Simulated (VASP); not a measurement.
# Quasiparticle energies of InP in VASP, part 3 of 6

Wanted: how far GW moves the Kohn-Sham levels of InP. The cell is of the zinc-blende type, one of the forms listed for this formula. The start is a cell from a database of measured crystal structures.

VASP 6.6.1, plane waves and PAW; the level of theory is named at each step.

So far, quasiparticle gap on the mesh (eV): step 3 (G0W0, functional r2SCAN, start r2SCAN) 1.47.

The database entry behind the starting cell differs from later determinations by our own check (0.1 to 0.3 % short, probably kX units), so it need not match the best structure at ambient conditions.

## 5. Another starting point, functional HSE with 0.08 exact exchange

This step: HSE with 0.08 exact exchange; plane waves and PAW (In_d_GW, P_GW) (VASP 6.6.1).

To see how much the result owes to its start, the ground state is made again with HSE with 0.08 exact exchange. EDIFF is tight for accurate orbitals, and a narrow smearing avoids fractional occupations.

The input, INCAR:

```
SYSTEM = InP
PREC = Accurate
ENCUT = 300
EDIFF = 1E-08
NELM = 100
ISMEAR = 0
SIGMA = 0.01
LREAL = .FALSE.
ALGO = Normal
LHFCALC = .TRUE.
AEXX = 0.08
GGA = PE
LASPH = .TRUE.
NBANDS = 15
PRECFOCK = Fast
LORBIT = 11
LWAVE = .TRUE.
LCHARG = .FALSE.
KPAR = 8
HFSCREEN = 0.2
```

The input, POSCAR:

```
InP
1.0
    0.0000000000      2.9305000000      2.9305000000
    2.9305000000      0.0000000000      2.9305000000
    2.9305000000      2.9305000000      0.0000000000
In P
1 1
Direct
    0.0000000000      0.0000000000      0.0000000000
    0.7500000000      0.7500000000      0.7500000000
```

The input, KPOINTS:

```
Automatic mesh
0
Gamma
6 6 6
0 0 0
```

PAW data sets: In_d_GW and P_GW (PBE family, release 64).

The WAVECAR or CHGCAR of an earlier step is read.

The run is started by

```bash
mpirun -np 8 vasp_std
```

What it wrote:

```text
[banner, memory and clock lines left out]
running    8 mpi-ranks, on    1 nodes
 distrk:  each k-point on    1 cores,    8 groups
 distr:  one band on    1 cores,    1 groups

 POSCAR found type information on POSCAR InP
 POSCAR found :  2 types and       2 ions
 [... a notice as in an earlier step ...]

 LDA part: xc-table for (Slater+PW92), standard interpolation
 found WAVECAR, reading the header
 POSCAR, INCAR and KPOINTS ok, starting setup
 FFT: planning ... GRIDC
 FFT: planning ... GRID_SOFT
 FFT: planning ... GRID
 reading WAVECAR
 the WAVECAR file was read successfully
 initial charge from wavefunction
 entering main loop
       N       E                     dE             d eps       ncg     rms          rms(c)
DAV:   1    -0.883022997124E+01   -0.88302E+01   -0.32219E-02   741   0.510E+00    0.204E-01
DAV:   2    -0.883030846360E+01   -0.78492E-04   -0.23485E-03   817   0.139E+00    0.159E-01
DAV:   3    -0.883028091391E+01    0.27550E-04   -0.17094E-04   788   0.421E-01    0.881E-02
DAV:   4    -0.883027183980E+01    0.90741E-05   -0.14554E-05   872   0.984E-02    0.500E-02
DAV:   5    -0.883026834696E+01    0.34928E-05   -0.16988E-06   651   0.309E-02    0.299E-02
DAV:   6    -0.883026696489E+01    0.13821E-05   -0.45882E-07   787   0.142E-02    0.182E-02
DAV:   7    -0.883026640460E+01    0.56028E-06   -0.16227E-07   802   0.739E-03    0.110E-02
DAV:   8    -0.883026616612E+01    0.23848E-06   -0.67439E-08   827   0.409E-03    0.673E-03
DAV:   9    -0.883026603840E+01    0.12773E-06   -0.23989E-08   684   0.239E-03    0.413E-03
DAV:  10    -0.883026596618E+01    0.72214E-07   -0.75748E-09   513   0.161E-03    0.251E-03
DAV:  11    -0.883026592201E+01    0.44178E-07   -0.78465E-09   471   0.111E-03    0.152E-03
DAV:  12    -0.883026589716E+01    0.24848E-07   -0.48552E-09   443   0.141E-03    0.936E-04
DAV:  13    -0.883026588713E+01    0.10032E-07   -0.46798E-09   443   0.124E-03    0.565E-04
DAV:  14    -0.883026587920E+01    0.79274E-08   -0.28900E-09   408   0.924E-04
   1 F= -.88302659E+01 E0= -.88302659E+01  d E =-.346890E-14
 writing wavefunctions
```

Elapsed: 71 s, on 8 MPI ranks of Intel Xeon 6975P-C (Granite Rapids), shared host; peak memory 1.8 GiB.

From OUTCAR (step 5):

```text
   k-points           NKPTS =     16   k-points in BZ     NKDIM =    216   number of bands    NBANDS=     15

   NELECT =      18.0000    total number of electrons

  exchange ACFDT corr.  =         0.00000000  see jH, gK, PRB 81, 115126

 E-fermi :   3.8379

 k-point     1 :       0.0000    0.0000    0.0000
  band No.  band energies     occupation
    ...
      5     -10.7791      2.00000
      6      -8.1337      2.00000
      7       3.7891      2.00000
      8       3.7891      2.00000
      9       3.7891      2.00000
     10       4.7297      0.00000
     11       8.1376      0.00000
     12       8.1376      0.00000
     13       8.1376      0.00000
     14      12.6787      0.00000
    ...

 POSITION                                       TOTAL-FORCE (eV/Angst)
 -----------------------------------------------------------------------------------
      0.00000      0.00000      0.00000         0.000000      0.000000      0.000000
      4.39575      4.39575      4.39575        -0.000000     -0.000000     -0.000000
 -----------------------------------------------------------------------------------
    total drift:                               -0.000000     -0.000000      0.000000

  FREE ENERGIE OF THE ION-ELECTRON SYSTEM (eV)
  ---------------------------------------------------
  free  energy   TOTEN  =        -8.8302658792 eV

  energy  without entropy=       -8.8302658792  energy(sigma->0) =       -8.83026588

[... 7 parts as in an earlier step ...]

[... 9 further parts left out ...]
```

Numbers from this step:

```
free energy (TOTEN)            : -8.830 eV
Fermi energy                   : 3.838 eV
gap on the k-mesh              : 0.9406 eV
least direct gap on the k-mesh : 0.9406 eV
```

## 6. Empty bands, functional HSE with 0.08 exact exchange

The next step needs empty bands that the ground-state run didn't converge, so the Hamiltonian is diagonalised exactly for NBANDS bands, in a single step. LOPTICS writes the k-derivatives of the orbitals (WAVEDER), which give the long-wavelength limit of the screening.

The input, INCAR:

```
SYSTEM = InP
PREC = Accurate
ENCUT = 300
ISMEAR = 0
SIGMA = 0.01
LREAL = .FALSE.
LHFCALC = .TRUE.
AEXX = 0.08
GGA = PE
LASPH = .TRUE.
NBANDS = 152
PRECFOCK = Fast
HFSCREEN = 0.2
ALGO = Exact
NELM = 1
LWAVE = .TRUE.
LCHARG = .FALSE.
LOPTICS = .TRUE.
NEDOS = 1000
CSHIFT = 0.1
```

POSCAR is that of step 5.

KPOINTS is that of step 5.

The WAVECAR or CHGCAR of an earlier step is read.

The run is started by

```bash
mpirun -np 8 vasp_std
```

What it wrote:

```text
[banner, memory and clock lines left out]
running    8 mpi-ranks, on    1 nodes
[...]
[... a notice as in an earlier step ...]

 LDA part: xc-table for (Slater+PW92), standard interpolation
 found WAVECAR, reading the header
  number of bands has changed, file:    15 present:   152
  trying to continue reading WAVECAR, but it might fail
 POSCAR, INCAR and KPOINTS ok, starting setup
[...]
reading WAVECAR
 random initialization beyond band           15
 the WAVECAR file was read successfully
 initial charge from wavefunction
 entering main loop
       N       E                     dE             d eps       ncg     rms          rms(c)
DIA:   1    -0.883026587757E+01   -0.88303E+01    0.00000E+00     0   0.000E+00
   1 F= -.88302659E+01 E0= -.88302659E+01  d E =-.289979E-71
 writing wavefunctions
 optical routines
 imaginary and real dielectric function
 recalculating local potential from charge density
 direction            1
 direction            2
 direction            3
```

It took 6.1 min on 8 MPI ranks; peak memory 2 GiB.

Parts of OUTCAR (step 6):

```text
 POSITION                                       TOTAL-FORCE (eV/Angst)
 -----------------------------------------------------------------------------------
      0.00000      0.00000      0.00000         0.000000      0.000000     -0.000000
      4.39575      4.39575      4.39575        -0.000000     -0.000000      0.000000
 -----------------------------------------------------------------------------------
    total drift:                               -0.000002     -0.000003     -0.000001

  FREE ENERGIE OF THE ION-ELECTRON SYSTEM (eV)
  ---------------------------------------------------
  free  energy   TOTEN  =        -8.8302658776 eV

  energy  without entropy=       -8.8302658776  energy(sigma->0) =       -8.83026588

[... 2 parts as in an earlier step ...]

[... 1 further part left out ...]
[key lines of the parts left out:]
E-fermi :   3.9137
```

## 7. G0W0, functional HSE with 0.08 exact exchange, start HSE with 0.08 exact exchange

This step: G0W0 on HSE with 0.08 exact exchange; plane waves and PAW (In_d_GW, P_GW) (VASP 6.6.1).

One pass of GW corrects the levels to first order, with G and W from the starting orbitals.

The input, INCAR:

```
SYSTEM = InP
PREC = Accurate
ENCUT = 300
ISMEAR = 0
SIGMA = 0.01
LREAL = .FALSE.
LHFCALC = .TRUE.
AEXX = 0.08
GGA = PE
LASPH = .TRUE.
NBANDS = 152
PRECFOCK = Fast
HFSCREEN = 0.2
ALGO = EVGW0
NELMGW = 1
ENCUTGW = 120
NOMEGA = 64
NBANDSGW = 24
LWAVE = .FALSE.
LCHARG = .FALSE.
```

POSCAR is that of step 6.

KPOINTS is that of step 6.

The run starts from files that an earlier step left in the folder.

The run is started by

```bash
mpirun -np 8 vasp_std
```

What it wrote:

```text
[banner, memory and clock lines left out]
running    8 mpi-ranks, on    1 nodes
[...]
[... a notice as in an earlier step ...]

 [... a notice as in an earlier step ...]

 LDA part: xc-table for (Slater+PW92), standard interpolation
 found WAVECAR, reading the header
 POSCAR, INCAR and KPOINTS ok, starting setup
[...]
reading WAVECAR
 the WAVECAR file was read successfully
 initial charge from wavefunction
 available memory per node:     26.17 GB, setting MAXMEM to     26793

 The Fermi energy was updated, please check that it is located mid-gap
 values below the HOMO (VB) or above the LUMO (CB) will cause erroneous energies
 E-fermi :   4.2594

 calculate exact exchange contribution
 the WAVEDER file was read successfully
energies w=
    0.000    0.000    0.390    0.000    0.779    0.000    1.167    0.000
    1.552    0.000    1.933    0.000    2.311    0.000    2.684    0.000
    3.053    0.000    3.417    0.000    3.776    0.000    4.129    0.000
[...]
total number of BLAS operations       2808.99 Gflops
NQ=  12   -0.3333    0.3333    0.0000,
|.........|.........|.........|.........|.........|.........|.........|.........
 performed      16645000 updates of chi_q(r,r)
 total number of BLAS operations       3061.10 Gflops
NQ=  13    0.5000    0.5000    0.0000,
|.........|.........|.........|.........|.........|.........|.........|.........
 performed      17536000 updates of chi_q(r,r)
 total number of BLAS operations       3221.58 Gflops
NQ=  14    0.5000    0.3333    0.1667,
|.........|.........|.........|.........|.........|.........|.........|.........
 performed      19551000 updates of chi_q(r,r)
 total number of BLAS operations       3584.32 Gflops
NQ=  15   -0.3333    0.3333    0.1667,
|.........|.........|.........|.........|.........|.........|.........|.........
 performed      21449000 updates of chi_q(r,r)
 total number of BLAS operations       3926.04 Gflops
NQ=  16   -0.3333    0.5000    0.1667,
|.........|.........|.........|.........|.........|.........|.........|.........
 performed      23019000 updates of chi_q(r,r)
 total number of BLAS operations       4208.66 Gflops
 resolving degeneracies of screened two electron integrals

 calculate QP shifts <psi_nk| G(iteration)W_0 |psi_nk>: iteration 1
 entering main loop
```

Run time: 1.8 min. Hardware: 8 MPI ranks; peak memory 3 GiB; 14 min of CPU time.

Parts of OUTCAR (step 7):

```text
 QP shifts <psi_nk| G(iteration)W_0 |psi_nk>: iteration 1
 for sc-GW calculations column KS-energies equals QP-energies in previous step
 and V_xc(KS)=  KS-energies - (<T + V_ion + V_H > + <T+V_H+V_ion>^1  + <V_x>^1)
 k-point   1 :       0.0000    0.0000    0.0000
  band No.  KS-energies  QP-energies   sigma(KS)   V_xc(KS)     V^pw_x(r,r')   Z            occupation Imag(sigma)
    ...
      6      -8.1337      -8.1942     -11.9345     -11.8369     -18.2781       0.6204       2.0000       0.8315
      7       3.7891       3.4248     -12.8532     -12.3714     -13.8730       0.7563       2.0000       0.0482
      8       3.7891       3.4248     -12.8532     -12.3714     -13.8730       0.7563       2.0000       0.0482
      9       3.7891       3.4248     -12.8532     -12.3714     -13.8730       0.7563       2.0000       0.0482
     10       4.7297       4.8081     -10.6608     -10.7619      -7.0630       0.7754       0.0000      -0.0237
     11       8.1376       8.2303      -9.7303      -9.8513      -5.5231       0.7664       0.0000      -0.0455
     12       8.1376       8.2303      -9.7303      -9.8513      -5.5231       0.7664       0.0000      -0.0455
     13       8.1376       8.2303      -9.7303      -9.8513      -5.5231       0.7664       0.0000      -0.0455
    ...

[... 2 parts as in an earlier step ...]

[... 1 further part left out ...]
[key lines of the parts left out:]
E-fermi :   4.2594
```

GW takes the gap from 0.941 to 1.383 eV. That is -91 meV against G0W0 on r2SCAN. Spin-orbit coupling is left out. The value holds for 152 bands, ENCUTGW = 120 eV and this mesh, and isn't shown to be converged in them.

## 8. Another starting point, functional HSE with 0.16 exact exchange

This step: HSE with 0.16 exact exchange; plane waves and PAW (In_d_GW, P_GW) (VASP 6.6.1).

To see how much the result owes to its start, the ground state is made again with HSE with 0.16 exact exchange. EDIFF is tight for accurate orbitals, and a narrow smearing avoids fractional occupations.

The input, INCAR:

```
SYSTEM = InP
PREC = Accurate
ENCUT = 300
EDIFF = 1E-08
NELM = 100
ISMEAR = 0
SIGMA = 0.01
LREAL = .FALSE.
ALGO = Normal
LHFCALC = .TRUE.
AEXX = 0.16
GGA = PE
LASPH = .TRUE.
NBANDS = 15
PRECFOCK = Fast
LORBIT = 11
LWAVE = .TRUE.
LCHARG = .FALSE.
KPAR = 8
HFSCREEN = 0.2
```

POSCAR is that of step 7.

KPOINTS is that of step 7.

The run is started by

```bash
mpirun -np 8 vasp_std
```

What it wrote:

```text
[... set-up lines as in an earlier step ...]
 entering main loop
       N       E                     dE             d eps       ncg     rms          rms(c)
DAV:   1    -0.934765401936E+01   -0.93477E+01   -0.12448E-01   748   0.101E+01    0.397E-01
DAV:   2    -0.934861500682E+01   -0.96099E-03   -0.89765E-03   833   0.235E+00    0.326E-01
DAV:   3    -0.934846201184E+01    0.15299E-03   -0.73810E-04   810   0.948E-01    0.181E-01
DAV:   4    -0.934841131020E+01    0.50702E-04   -0.71303E-05   825   0.237E-01    0.102E-01
[...]
DAV:  13    -0.934838442844E+01    0.25503E-07   -0.43162E-09   436   0.109E-03    0.112E-03
DAV:  14    -0.934838441644E+01    0.11997E-07   -0.36507E-09   429   0.102E-03    0.685E-04
DAV:  15    -0.934838440868E+01    0.77591E-08   -0.24164E-09   394   0.791E-04
   1 F= -.93483844E+01 E0= -.93483844E+01  d E =-.125332E-13
 writing wavefunctions
```

The job ended after 77 s (8 MPI ranks; peak memory 1.9 GiB).

From OUTCAR (step 8):

```text
 POSITION                                       TOTAL-FORCE (eV/Angst)
 -----------------------------------------------------------------------------------
      0.00000      0.00000      0.00000        -0.000000     -0.000000      0.000000
      4.39575      4.39575      4.39575         0.000000      0.000000     -0.000000
 -----------------------------------------------------------------------------------
    total drift:                               -0.000005     -0.000003     -0.000003

  FREE ENERGIE OF THE ION-ELECTRON SYSTEM (eV)
  ---------------------------------------------------
  free  energy   TOTEN  =        -9.3483844087 eV

  energy  without entropy=       -9.3483844087  energy(sigma->0) =       -9.34838441

[... 2 parts as in an earlier step ...]

[... 1 further part left out ...]
[key lines of the parts left out:]
E-fermi :   3.6986
```

## 9. Empty bands, functional HSE with 0.16 exact exchange

The next step needs empty bands that the ground-state run didn't converge, so the Hamiltonian is diagonalised exactly for NBANDS bands, in a single step. LOPTICS writes the k-derivatives of the orbitals (WAVEDER), which give the long-wavelength limit of the screening.

The input, INCAR:

```
SYSTEM = InP
PREC = Accurate
ENCUT = 300
ISMEAR = 0
SIGMA = 0.01
LREAL = .FALSE.
LHFCALC = .TRUE.
AEXX = 0.16
GGA = PE
LASPH = .TRUE.
NBANDS = 152
PRECFOCK = Fast
HFSCREEN = 0.2
ALGO = Exact
NELM = 1
LWAVE = .TRUE.
LCHARG = .FALSE.
LOPTICS = .TRUE.
NEDOS = 1000
CSHIFT = 0.1
```

POSCAR is that of step 8.

KPOINTS is that of step 8.

The run starts from files that an earlier step left in the folder.

The run is started by

```bash
mpirun -np 8 vasp_std
```

What it wrote:

```text
[... set-up lines as in an earlier step ...]
 entering main loop
       N       E                     dE             d eps       ncg     rms          rms(c)
DIA:   1    -0.934838440321E+01   -0.93484E+01    0.00000E+00     0   0.000E+00
   1 F= -.93483844E+01 E0= -.93483844E+01  d E =-.269945E-82
 writing wavefunctions
 optical routines
 imaginary and real dielectric function
 recalculating local potential from charge density
 direction            1
 direction            2
 direction            3
```

Run time: 6.1 min. Hardware: 8 MPI ranks; peak memory 2 GiB.

OUTCAR, selected parts (step 9):

```text
 POSITION                                       TOTAL-FORCE (eV/Angst)
 -----------------------------------------------------------------------------------
      0.00000      0.00000      0.00000         0.000000      0.000000      0.000000
      4.39575      4.39575      4.39575        -0.000000     -0.000000     -0.000000
 -----------------------------------------------------------------------------------
    total drift:                               -0.000007     -0.000006     -0.000004

  FREE ENERGIE OF THE ION-ELECTRON SYSTEM (eV)
  ---------------------------------------------------
  free  energy   TOTEN  =        -9.3483844032 eV

  energy  without entropy=       -9.3483844032  energy(sigma->0) =       -9.34838440

[... 2 parts as in an earlier step ...]

[... 1 further part left out ...]
[key lines of the parts left out:]
E-fermi :   3.7855
```

[end of part 3 of 6]

[Lines on the potential files, build, host, timing and source positions are cut from VASP's logs without a mark.]

[Logs are printed without paths, hosts, clocks, repeated set-up lines and the standing remarks that a program may print on its own settings, such as how far it seeks lower states.]

[Hosts, paths, dates, database ids (printed as entryN), source tags and the programs' standing remarks are cut or masked in the printed files.]

[Pressures printed for these runs are not shown converged in the cutoff: they can be off by several GPa and have the wrong sign.]

[In band tables of VASP the shares of atoms and orbitals are scaled to a sum of 1 inside the atoms' spheres.]
